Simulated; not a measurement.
Phonon dispersion of CoSn2

The calculation used an electronic-structure code, DFT PBE, scalar-relativistic, plane waves, PAW. Settings: 420 eV plane-wave cutoff, Γ-centred 10×10×10 mesh, Fermi-Dirac smearing of 0.15 eV. No spin polarisation. Phonons by linear response, acoustic sum rule imposed.

Relaxed structure:
```
CELL_PARAMETERS angstrom
0.00000 4.51276 4.51276
2.75000 0.00000 4.51276
2.75000 4.51276 0.00000
ATOMIC_POSITIONS crystal
Co 0.25000 0.25000 0.25000
Co 0.75000 0.75000 0.75000
Sn 0.83364 0.83364 0.16636
Sn 0.16636 0.16636 0.83364
Sn 0.66636 0.33364 0.66636
Sn 0.33364 0.66636 0.33364
```

It was reached by relaxing an invented guess, and it needn't be the stable form of this composition. In a metal, frequencies and elastic constants depend on the k mesh and the smearing, soft modes and shear constants most. Spin–orbit coupling is left out, which matters for heavy elements. The q mesh is coarse, so values between its points are rough.

Force constants from linear response on a 2×2×2 q mesh.

Path: Γ–X–M–Γ–Z | Z0–M | X–P–N–Γ. Only the points of the 2×2×2 mesh were computed; the rest is interpolation, which is rough on so few points. On the mesh no mode is imaginary. Distance along the path (Å⁻¹), then the branches (cm⁻¹, negative for imaginary):
```
0.000  0 0 0 96 101 111 111 112 116 116 128 142 151 151 164 178 178 207
0.174  22 26 41 93 101 108 112 113 113 116 127 146 149 153 161 178 178 207
0.348  41 49 78 86 99 103 104 114 115 118 124 145 150 154 155 178 179 205
0.522  57 66 79 90 96 96 110 115 117 119 121 144 147 148 158 180 180 202
0.696  65 74 74 83 92 94 116 119 119 120 130 136 143 146 158 181 182 201
0.870  65 75 79 84 90 95 113 115 116 119 133 138 141 142 157 179 180 201
1.044  65 75 86 86 88 95 106 107 108 120 131 133 142 144 155 173 177 199
1.218  68 73 86 87 87 94 95 95 107 120 123 126 150 152 155 166 171 196
1.392  71 71 86 86 87 89 89 95 106 119 119 124 153 154 162 162 164 195
1.638  67 74 86 90 92 92 96 100 111 118 127 127 139 155 157 165 175 197
1.885  54 66 81 97 101 104 107 108 110 114 116 137 143 155 156 173 179 202
2.131  30 36 57 91 102 109 109 113 113 115 126 147 149 153 158 178 179 206
2.377  0 0 0 96 101 111 111 112 116 116 128 142 151 151 164 178 178 207
2.626  24 24 52 93 101 106 106 114 119 119 134 141 151 151 168 174 174 198
2.874  43 43 93 95 96 96 99 117 122 122 132 147 147 155 166 166 173 176
3.123  57 57 88 88 97 104 109 112 112 112 134 134 138 158 162 162 173 176
3.372  68 68 86 86 91 94 94 95 108 120 122 122 152 154 162 162 166 192
3.391  68 68 86 86 90 93 93 95 107 120 121 121 153 154 162 162 166 192
3.427  69 69 86 86 89 91 91 95 107 120 120 122 153 154 162 162 165 194
3.464  70 70 86 86 88 90 90 95 107 120 120 123 153 154 162 162 164 194
3.501  71 71 86 86 87 89 89 95 107 119 119 124 153 154 162 162 164 195
3.519  65 74 74 83 92 94 116 119 119 120 130 136 143 146 158 181 182 201
3.662  66 74 76 86 93 94 114 118 121 122 131 137 144 147 158 179 182 198
3.805  68 75 80 91 94 94 108 113 127 128 134 142 144 149 160 173 180 190
3.948  72 75 86 94 95 96 102 105 135 139 139 143 148 152 164 165 177 179
4.090  74 74 96 96 96 96 97 97 140 140 144 144 152 152 165 165 172 172
4.213  74 74 94 94 96 96 100 100 138 138 144 144 152 152 165 165 172 172
4.337  73 73 91 91 96 96 103 103 135 135 141 141 150 150 166 166 173 173
4.460  73 73 89 89 97 97 106 106 133 133 137 137 148 148 166 166 174 174
4.583  73 73 88 88 97 97 107 107 134 134 135 135 148 148 166 166 174 174
4.771  64 64 86 96 97 100 103 110 117 128 135 141 148 156 162 170 171 184
4.960  45 46 75 89 101 104 104 112 116 122 133 140 152 156 162 173 174 195
5.148  23 24 39 94 101 109 109 112 116 117 130 143 151 152 163 177 177 204
5.337  0 0 0 96 101 111 111 112 116 116 128 142 151 151 164 178 178 207
```

Time and hardware: a run of the PBE phonon calculation behind this needed 28 min of wall time on 4 threads of Intel Xeon Platinum 8488C (Sapphire Rapids), with a peak memory of 6.5 GiB. Command: `dft run input.yaml --threads 4 --pin off --max-ram 8192MiB --backend cpu --events-out ev --progress --plain --runs-dir out`. The host was shared, so the time is rough. The program was a development build.
